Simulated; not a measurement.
Ni started on a Si site in α-quartz SiO2, 72 atoms, charge −2

All numbers come from an electronic-structure code (PAW, plane waves, no spin–orbit coupling) at the single k point (¼, ¼, ¼) without its symmetry partners. The atoms were relaxed with PBEsol in a fixed cell; other functionals are single points on those atoms unless said otherwise. The valence top and gap of the host come from its small cell on a dense mesh, with the band extrema sought between the mesh points, lined up by the mean potential, PBEsol gap 5.72 eV, HSE06 gap 7.67 eV. The charge correction uses an assumed dielectric constant of 4.5.

Cell: a = 9.902 Å, b = 9.902 Å, c = 10.886 Å, α = 90.00°, β = 90.00°, γ = 120.00°.

Nearest atoms after relaxation, from the placed atom (for vacancies from the middle of the vacant sites): O at 1.89 Å, O at 1.89 Å, O at 1.92 Å, O at 1.92 Å, Si at 3.10 Å, Si at 3.10 Å, Si at 3.12 Å, Si at 3.12 Å.

Chemical potentials μ are those of reference phases of the elements at zero temperature by the same functional (the usual solids, diamond for C, grey Sn, and the molecules H2, N2, O2, F2, Cl2, Br2 and S8).

```
functional  E(defect) − E(host) − Σ nμ + q·E_VBM (eV)  monopole (eV)  alignment (eV)  formation energy at E_F = VBM (eV)  moment (μB)            wall time, shared host
    PBEsol                                      14.01           1.86           -0.27                               15.60          2.0  75 s on NVIDIA H100 (relaxation)
     HSE06                                      14.75           1.86           -0.26                               16.35          2.0            2.2 min on NVIDIA H100
```

HSE06 one-electron levels near the gap (the ten most localised at most), from the host's valence top, not corrected for the charge's images:

| level (eV) | spin | filling | atoms sharing it | element of the atom with most weight |
| --- | --- | --- | --- | --- |
| 0.74 | up | 1.00 | 4.1 | O |
| 1.17 | up | 1.00 | 4.0 | O |
| 1.29 | down | 1.00 | 3.3 | O |
| 1.46 | up | 1.00 | 3.3 | Ni |
| 1.80 | up | 1.00 | 4.5 | Ni |
| 1.92 | up | 1.00 | 4.7 | Ni |
| 2.24 | up | 1.00 | 3.0 | Ni |
| 2.30 | down | 1.00 | 1.9 | Ni |
| 2.59 | down | 1.00 | 2.4 | Ni |
| 3.09 | down | 1.00 | 2.0 | Ni |

All elements are taken at their own reference at once; growth conditions shift these energies, within the limits that competing phases set.

One k point and a cell of this size can leave errors of several tenths of an eV in such numbers.
